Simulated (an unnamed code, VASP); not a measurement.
# HgS: VASP beside the unnamed code

The input POSCAR:

```
HgS
1.0
    3.6461656500      0.0000000000      0.0000000000
   -1.8230828300      3.1576720800      0.0000000000
    0.0000000000      0.0000000000      5.8649832200
Hg S
1 1
Direct
    0.3333333300      0.6666666700      0.0000000000
    0.6666666700      0.3333333300      0.5000000000
```

INCAR.step1

```
PREC = Accurate
ENCUT = 520
EDIFF = 1E-5
ISMEAR = -1
SIGMA = 0.05
LREAL = F
LASPH = T
NELM = 60
ALGO = Normal
ISIF = 2
LWAVE = T
LCHARG = F
NBANDS = 16
GGA = PE
```

File INCAR.step2:

```
PREC = Accurate
ENCUT = 520
EDIFF = 1E-6
ISMEAR = -1
SIGMA = 0.05
LREAL = F
LASPH = T
NELM = 60
ALGO = Normal
ISIF = 2
LWAVE = F
LCHARG = F
GGA = PS
LHFCALC = T
HFSCREEN = 0.2
PRECFOCK = Fast
NBANDS = 16
ISTART = 1
```

Contents of KPOINTS:

```
regular mesh
0
Gamma
  4 4 3
```

File KPOINTS_OPT:

```
path GMKGALHA,LM,KH
10
line-mode
reciprocal
 0.0000000000  0.0000000000  0.0000000000  G
 0.5000000000  0.0000000000  0.0000000000  M

 0.5000000000  0.0000000000  0.0000000000  M
 0.3333333333  0.3333333333  0.0000000000  K

 0.3333333333  0.3333333333  0.0000000000  K
 0.0000000000  0.0000000000  0.0000000000  G

 0.0000000000  0.0000000000  0.0000000000  G
 0.0000000000  0.0000000000  0.5000000000  A

 0.0000000000  0.0000000000  0.5000000000  A
 0.5000000000  0.0000000000  0.5000000000  L

 0.5000000000  0.0000000000  0.5000000000  L
 0.3333333333  0.3333333333  0.5000000000  H

 0.3333333333  0.3333333333  0.5000000000  H
 0.0000000000  0.0000000000  0.5000000000  A

 0.5000000000  0.0000000000  0.5000000000  L
 0.5000000000  0.0000000000  0.0000000000  M

 0.3333333333  0.3333333333  0.0000000000  K
 0.3333333333  0.3333333333  0.5000000000  H
```

File input.yaml:

```yaml
crystal:
  lattice:
    - [3.64616565, 0.0, 0.0]
    - [-1.82308283, 3.15767208, 0.0]
    - [0.0, 0.0, 5.86498322]
  atoms:
    - { symbol: Hg, position: [0.33333333, 0.66666667, 0.0] }
    - { symbol: S, position: [0.66666667, 0.33333333, 0.5] }
hamiltonian:
  xc:
    exchange: hjs_pbesol
    correlation: pbesol
    exx: { coeff: 0.25, omega: 0.207 }
  pseudopotentials: { kind: paw }
kpoints:
  mp_grid: { grid: [4, 4, 3] }
  band_path:
    path:
      - [[0.0, 0.0, 0.0], [0.5, 0.0, 0.0], [0.3333333333, 0.3333333333, 0.0], [0.0, 0.0, 0.0], [0.0, 0.0, 0.5], [0.5, 0.0, 0.5], [0.3333333333, 0.3333333333, 0.5], [0.0, 0.0, 0.5]]
      - [[0.5, 0.0, 0.5], [0.5, 0.0, 0.0]]
      - [[0.3333333333, 0.3333333333, 0.0], [0.3333333333, 0.3333333333, 0.5]]
    npoints: 4
scf:
  occupations: { method: fermi_dirac, width: 0.05 }
  n_extra_bands: 6
output:
  forces: true
  stress: true
  eigenvalues: true
  fatbands: false
  write_density: true
  write_potential: true
  elf: true
  volumetric_format: npy
```

The cell was built by a generator and needn't be a form met in nature.

Alike in both runs: task band structure; functional HSEsol; k mesh 4 × 4 × 3; occupations fermi-dirac, width 0.05 eV; no spin polarisation.

|  | VASP | unnamed code |
| --- | --- | --- |
| version | VASP 6.6.1 | unnamed code |
| potentials or method | VASP PAW PBE potentials, release 64 (Hg, S) | unnamed-code PAW |
| plane-wave cutoff (eV) | 520 | 420 |
| valence electrons in the cell | 18 | 26 |

```tsv
	VASP	unnamed code	unnamed code less VASP
gap on the k mesh at the Fermi level (eV)	none	none	-
pressure (GPa)	-9.0	-8.9	+0.03
largest component of the traceless stress (GPa)	2.38	2.05	-0.329
```

A gap of «none» marks a metal or a gap that the smearing closes. The functional is the same, so the differences come from potentials, cutoffs and numerics. The two sets of potentials don't hold the same shells in valence.

Caveats: the k mesh is coarse (spacing up to 0.50 Å⁻¹), so the values aren't converged, least of all with exact exchange; spin-orbit coupling is left out, which moves the levels of the heavy elements; the PAW data sets were made with another functional, which shifts forces and pressure a little (VASP); the PAW data sets come from PBE, with cores solved anew for the run's functional, which leaves a small shift of forces and pressure (unnamed code); the thresholds are loose for stress (unnamed code).

Time and hardware:

|  | VASP | unnamed code |
| --- | --- | --- |
| wall time | not given | 23 s |
| run on | 1 core | 2 threads |
| processor | Intel Xeon Platinum 8375C (Ice Lake) | AMD EPYC 7R13 (Zen 3) |
| GPUs | none | 1 NVIDIA H100 GPU |
| launch command | `mpirun -np 1 vasp_std > vasp.out` | not recorded |

Each run was timed once on a shared host, so it is rough. A run may also have computed things that aren't shown. The unnamed code was a development build.
